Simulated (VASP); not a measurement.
CuI, 12 atoms in the cell. The cell holds a slab with vacuum, 12 atoms: a = 6.054 Å, b = 4.281 Å, c = 28.842 Å, α = 90.00°, β = 90.00°, γ = 90.00°. 

| Item | Value |
| --- | --- |
| Program | VASP 6.6.1 |
| Task | work function |
| Functional | PBE |
| Dispersion | D3(BJ) |
| Potentials or basis | VASP PAW PBE potentials, release 64 (Cu, I) |
| Cutoff | 520 eV |
| k mesh | 4 × 6 × 1 |
| Occupations | fermi-dirac, width 0.05 eV |
| Spin | no spin polarisation |
| Dipole correction | yes |
| Further INCAR settings | ALGO = Normal; EDIFF = 1e-06 |

Potentials or basis: VASP PAW PBE potentials, release 64 (Cu, I).

The run is started by

```sh
$ cat potpaw_PBE.64/Cu/POTCAR potpaw_PBE.64/I/POTCAR > POTCAR
$ mpirun -np 8 vasp_std > vasp.out
```

Hardware: 8 MPI ranks on Intel(R) Xeon(R) Platinum 8488C (Sapphire Rapids) (shared host).

How long does it take, and how much memory?

Wall time 4 min on 8 MPI ranks on Intel(R) Xeon(R) Platinum 8488C (Sapphire Rapids), on a shared host, peak memory 0.33 GiB a rank. Counts: scf iterations 28, k points 12.
